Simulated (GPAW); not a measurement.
## AlCl in GPAW: convergence with density grid spacing (A)

Input of the first run (density grid spacing (A) 0.24); the others differ in this setting and in those tied to it:

The input run.py:

```python
from ase import Atoms
from ase.dft.bandgap import bandgap
from ase.io import write
from ase.units import GPa
from gpaw import GPAW, PW

atoms = Atoms(['Al', 'Cl'],
              cell=[[0.0, 2.84863476, 2.84863476],
                    [2.84863476, 0.0, 2.84863476],
                    [2.84863476, 2.84863476, 0.0]],
              scaled_positions=[[0.5, 0.5, 0.5],
                                [0.0, 0.0, 0.0]],
              pbc=True)

calc = GPAW(mode=PW(600),
            h=0.24,
            xc='LDA',
            kpts={'size': (8, 8, 8), 'gamma': True},
            occupations={'name': 'fermi-dirac', 'width': 0.05},
            nbands=13,
            convergence={'density': 1e-05, 'energy': 1e-05},
            maxiter=100,
            txt='gpaw.txt')
atoms.calc = calc
energy = atoms.get_potential_energy()
forces = atoms.get_forces()
stress = atoms.get_stress()
calc.write('gs.gpw')
write('result.traj', atoms)
print(f'Energy: {energy:.6f} eV')
print('Forces (eV/A):')
print(forces.round(4))
print('Stress (GPa):', (stress / GPa).round(3))
print('Fermi level:', round(calc.get_fermi_level(), 4), 'eV')
print(f'Gap: {bandgap(calc)[0]:.4f} eV, direct: {bandgap(calc, direct=True)[0]:.4f} eV')
```

Potentials or basis: the program's PAW data sets (release 1.2.1) made for this functional, pw.

Run with:

```bash
$ OMP_NUM_THREADS=1 python run.py
```

The cell was built by a generator and needn't be a form met in nature.

Hardware: 1 thread of Arm Neoverse V2 (shared host).

```csv
density grid spacing (A),"energy less the tightest run, at zero smearing (meV/atom)",pressure (GPa),SCF cycles,CPU time (s),peak memory (GiB)
0.24,2.76,2.21,9,6.8,0.14
0.2,0.12,2.24,9,7.9,0.14
0.17,0.00,2.25,9,8.8,0.15
0.15,0.00,2.25,9,12,0.15
0.13,0.00,2.25,9,13,0.16
0.11,0.00,2.25,9,29,0.2
0.09,0.00,2.25,9,44,0.23
```

Against the tightest run, the energy stays within 1 meV/atom from 0.2 on; the pressure stays within 0.1 GPa from 0.24 on. The tightest run that finished is the yardstick and may itself not be fully converged.
